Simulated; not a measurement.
Energy ranking of Y2ScAs3 structures

Theory: DFT PBE, scalar-relativistic, plane waves, PAW. Settings: cutoff 420 eV, Γ-centred meshes spaced at most about 0.3 Å⁻¹, and about 0.25 Å⁻¹ or finer for metals (2π included), Gaussian smearing. Spin is collinear in cells that carry moments; the others ran without spin or lost their moments.

Energies over the elements count from the elements' standard structures at the same level, with no fitted energy shifts.

Temperature and zero-point effects are left out. The comparison covers the computed candidates alone. The reference form of As is held partly by dispersion forces, which this level lacks. The magnetic state reached may not be the lowest.

Invented guesses were relaxed alike, and ends that match in structure, energy and magnetic state were merged. ΔE counts from the first row. Coordination counts As atoms around Sc and Y (those within 1.25 times the shortest such distance or 1.15 times the sum of covalent radii, 1.27 where that leaves under three; a plus sign parts nearer from farther groups; the shortest distance is added where it exceeds 1.18 times the sum of covalent radii). The ends were matched against large subsets of the Crystallography Open Database and the Materials Project, so a missing match doesn't prove that a structure is unreported.

```
#           reached from  type and space group  atoms  Å³/atom           coordination  ΔE (meV/atom)  gap on mesh (eV)           moments  in databases
1  La2CuSi3 type (P-6m2)       P-6m2 (No. 187)      6     23.0            Y 6+3, Sc 3              0              0.00  parallel, 0.3 μB      no match
2  TmCo3B2 type (P6/mmm)      P6/mmm (No. 191)      6     26.6  Y 6, Sc 12 from 3.9 Å             95              0.00  parallel, 0.7 μB      no match
3            random cell      I4/mmm (No. 139)      6     32.1   Y 5, Sc 4 from 3.6 Å            223              0.00  parallel, 0.7 μB      no match
4            random cell        R-3m (No. 166)      6     29.1              Y 3, Sc 6            379              0.00              none      no match
5            random cell      P6/mmm (No. 191)      6     37.2              Y 1, Sc 6           1055              0.00              none      no match
```

The lowest: Space group P-6m2 (No. 187), hexagonal, a = 4.575 Å, c = 7.611 Å. Y is surrounded by 6 As at 3.12 Å, 1 Y at 3.32 Å, 3 Sc at 3.40 Å and 3 As at 3.40 Å; around Sc lie 3 As at 2.64 Å and 6 Y at 3.40 Å; As on its first site is surrounded by 3 As at 2.64 Å and 6 Y at 3.12 Å; As on its second site has 3 Sc at 2.64 Å and 6 Y at 3.40 Å; around As on its third site lie 3 As at 2.64 Å and 6 Y at 3.12 Å. Its energy over the elements is −0.65 eV/atom. Whether it is stable depends on the other phases of the system, which aren't compared here. An observed structure of this formula, if there is one, may be missing.

```xyz
6
Lattice="4.5746 0.0000 0.0000 -2.2873 3.9617 0.0000 0.0000 0.0000 7.6107" Properties=species:S:1:pos:R:3 pbc="T T T"
Y     0.0000    2.6412    2.1469
Y     0.0000    2.6412    5.4637
Sc    2.2873    1.3206    0.0000
As    2.2873    1.3206    3.8053
As    0.0000    0.0000    0.0000
As    0.0000    0.0000    3.8053
```

The second: Space group P6/mmm (No. 191), hexagonal, a = 6.742 Å, c = 4.052 Å. Around Y lie 6 As at 2.81 Å, 5 Y at 3.89–4.05 Å and 3 Sc at 3.89 Å; Sc is surrounded by 6 Y at 3.89 Å, 12 As at 3.93 Å and 2 Sc at 4.05 Å; around As lie 4 Y at 2.81 Å, 4 As at 3.37 Å and 4 Sc at 3.93 Å. Counting As atoms around Sc and Y, the first has Y 6+3, Sc 3 and the second has Y 6, Sc 12 from 3.9 Å. Cells relaxed within their symmetry can be saddle points.

```yaml
crystal:
  lattice:
    - [6.74214, 0.00000, 0.00000]
    - [-3.37107, 5.83886, 0.00000]
    - [0.00000, 0.00000, 4.05239]
  atoms:
    - { symbol: Y, position: [0.33333, 0.66667, 0.00000] }
    - { symbol: Y, position: [0.66667, 0.33333, 0.00000] }
    - { symbol: Sc, position: [0.00000, 0.00000, 0.00000] }
    - { symbol: As, position: [0.50000, 0.00000, 0.50000] }
    - { symbol: As, position: [0.50000, 0.50000, 0.50000] }
    - { symbol: As, position: [0.00000, 0.50000, 0.50000] }
```

Some candidate types were left out of the draw beforehand, so a known form may be missing.
